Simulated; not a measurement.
PbO (zincblende) at its r2SCAN geometry, in a PAW code. The base run uses PBEsol on a modest mesh; each further run changes one setting, sensibly or not. Doubtful ones may also carry a cap on iterations. All numbers are computed, and spin polarisation is off unless an edit sets a moment.

Base input:
```yaml
crystal:
  lattice:
    - [0.0, 2.7987768025, 2.7987768025]
    - [2.7987768025, 0.0, 2.7987768025]
    - [2.7987768025, 2.7987768025, 0.0]
  atoms:
    - { symbol: Pb, position: [0.0, 0.0, 0.0] }
    - { symbol: O, position: [0.25, 0.25, 0.25] }
kpoints:
  mp_grid: { grid: [6, 6, 6] }
hamiltonian:
  xc: pbesol
scf:
  occupations: { method: fixed }
  n_extra_bands: 4
output:
  forces: true
  stress: true
  eigenvalues: true
```

Base results:
```
Basis set: ecut = 420 eV, 869 PW (Γ)
Symmetry: 24 space group operations
Space group: F-43m (ITA 216)
k-points: 16 of 216 (time reversal used)
SCF converged after 7 iterations
Free energy (F): -12314.968558 eV
Fermi energy:    7.578082 eV
--- Stress (GPa, compression-positive) ---
       -0.907424       0.000000       0.000000
        0.000000      -0.907424       0.000000
        0.000000       0.000000      -0.907424
  P = ⅓ Tr σ = -0.9074 GPa (-9.074 kbar)
```
The gap over this mesh is 0.393 eV.

Command: `dft run input.yaml --threads 4 --pin off --max-ram 3686MiB --backend cpu --events-out ev --progress --plain --runs-dir out`. Wall time 1.1 s on 4 threads of Arm Neoverse N1, with other jobs on the host; peak host memory 0.29 GiB.

Task: These lines are set or replaced. What follows?
```yaml
basis:
  ecutwfc: 200
```

Result: 283 plane waves in place of 869. The free energy moves by +5563 meV an atom, the mean stress by -7.47 GPa and the gap on the mesh by +0.003 eV (to 0.396). The basis is too small: these are errors of the cutoff.
Lines that differ from the base's log, and the results:
```
Warning: basis.ecutwfc = 200 eV is below the records' recommended 420 eV, and the density's cutoff is lower with it unless basis.ecutrho_ratio is high enough to keep the records' density cutoff: compare with a run at a higher cutoff
Basis set: ecut = 200 eV, 283 PW (Γ)
SCF converged after 9 iterations
Free energy (F): -12303.842488 eV
Fermi energy:    7.711976 eV
--- Stress (GPa, compression-positive) ---
       -8.380774       0.000000       0.000000
        0.000000      -8.380774       0.000000
        0.000000       0.000000      -8.380774
  P = ⅓ Tr σ = -8.3808 GPa (-83.808 kbar)
```

Task: Predict the outcome of this edit.
```yaml
scf:
  eigensolver: { kind: dense }
```

Result: It converges in 6 iterations against the base's 7. This key steers the way to the solution, not the solution: the results stay as they were.

Task: Predict the outcome of this edit.
```yaml
scf:
  max_iter: 98
basis:
  ecutrho_ratio: 12
```

Result: Energy, stress and gap stay within 1 meV an atom, 0.1 GPa and 0.005 eV of the base. The result hardly depends on this setting here.

Task: Predict the outcome of this edit.
```yaml
scf:
  mixing: { ndim: 1 }
  max_iter: 76
```

Result: It converges in 20 iterations against the base's 7. This key steers the way to the solution, not the solution: the results stay as they were.

Task: These lines are set or replaced. What follows?
```yaml
scf:
  mixing: { preconditioner: resta }
```

Result: It converges in 8 iterations against the base's 7. This key steers the way to the solution, not the solution: the results stay as they were.

Task: What happens with this change?
```yaml
scf:
  mixing: { preconditioner: kerker }
```

Result: It converges in 8 iterations against the base's 7. This key steers the way to the solution, not the solution: the results stay as they were.

Task: The input is altered as follows. How does the run end?
```yaml
scf:
  occupations: { method: gaussian, width: 1.5 }
```

Result: The free energy moves by -104 meV an atom, the mean stress by -0.35 GPa and the gap on the mesh by +0.133 eV (to 0.526). The term −TS is -299 meV an atom. A width of 1.5 eV moves electrons across a gap of 0.39 eV: this is no longer the ground state.
Lines that differ from the base's log, and the results:
```
SCF converged after 8 iterations
Free energy (F): -12315.175734 eV
Internal energy: -12314.577499 eV  (E = F + TS)
E sigma→0 (E₀):  -12314.876617 eV
Entropy (-TS):   -0.598235 eV (-299.117 meV/atom)
Fermi energy:    8.108844 eV
--- Stress (GPa, compression-positive) ---
       -1.252856       0.000000       0.000000
        0.000000      -1.252856       0.000000
        0.000000       0.000000      -1.252856
  P = ⅓ Tr σ = -1.2529 GPa (-12.529 kbar)
--- Band table (eV; the first three rows and the last of 16) ---
  k-point 0: bands = […, -8.6528, -8.6528, 0.7029, 5.1094, 5.1094, 5.1094, 12.8242, 12.8242, 12.8242, 15.5617]
  k-point 1: bands = […, -8.6515, -8.6056, 0.4671, 4.9877, 4.9877, 5.2211, 11.2110, 12.9308, 12.9308, 16.9429]
  k-point 2: bands = […, -8.6318, -8.2585, -0.0609, 4.7586, 4.7586, 5.2989, 10.0443, 13.0219, 13.0219, 16.3969]
  k-point 15: bands = […, -8.6163, -7.8703, -0.3002, 3.6179, 3.6748, 7.3969, 9.0742, 11.7254, 12.7097, 15.5208]
```

Task: These lines are set or replaced. What follows?
```yaml
scf:
  occupations: { method: cold, width: 0.001 }
```

Result: Energy, stress and gap stay within 1 meV an atom, 0.1 GPa and 0.005 eV of the base. The width is small against the gap, so it doesn't matter.

Spin-orbit coupling is left out; in compounds of Pb, Bi, Tl or Hg it can lower a gap by up to about 1 eV, split its edges or invert the bands.
